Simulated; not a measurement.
**MgZnO2 and its competing phases**

These are results of DFT PBE, scalar-relativistic, plane waves, PAW, not measurements. All cells share a 420 eV cutoff and Γ-centred k meshes spaced at most about 0.3 Å⁻¹ (about 0.25 or finer for metals, 2π included). No spin polarisation.

Formation energies are uncorrected and refer to the elements' standard structures at the same level (O₂ as a molecule).

Temperature and zero-point effects are left out.

The competitors are the elements and 14 reference phases of this chemical system (from databases or known types, among them Mg2Zn, Mg2Zn11, Mg3Zn, Mg3ZnO4, Mg5Zn, MgO, MgO2, MgZn), relaxed at the same level; some compounds that the Crystallography Open Database lists (Mg21Zn25, Mg4Zn7) aren't among them, so the margin is a lower bound.

The candidate was reached from: perovskite family, infinite layers.

```yaml
crystal:
  lattice:
    - [3.89362, 0.00000, 0.00000]
    - [0.00000, 3.89362, 0.00000]
    - [0.00000, 0.00000, 2.92002]
  atoms:
    - { symbol: Mg, position: [0.50000, 0.50000, 0.50000] }
    - { symbol: Zn, position: [0.00000, 0.00000, 0.00000] }
    - { symbol: O, position: [0.50000, 0.00000, 0.00000] }
    - { symbol: O, position: [0.00000, 0.50000, 0.00000] }
```

The lowest competing mixture at this composition:

```csv
phase,space group,source,share of atoms,ΔE_f (eV/atom)
MgO,Fm-3m (No. 225),Materials Project,0.5000,-2.685
ZnO,P6_3mc (No. 186),COD,0.5000,-1.424
```

Question: What are the hull's energy here, the candidate's formation energy and its margin?

Answer: The hull lies at -2.054 eV/atom, the weighted sum of the last column. The candidate has -1.513 eV/atom, which is at least 0.54 eV/atom above it. The candidate matches no cell in the subsets of the Crystallography Open Database and the Materials Project at hand. A phase this far over the hull is unlikely to be made.
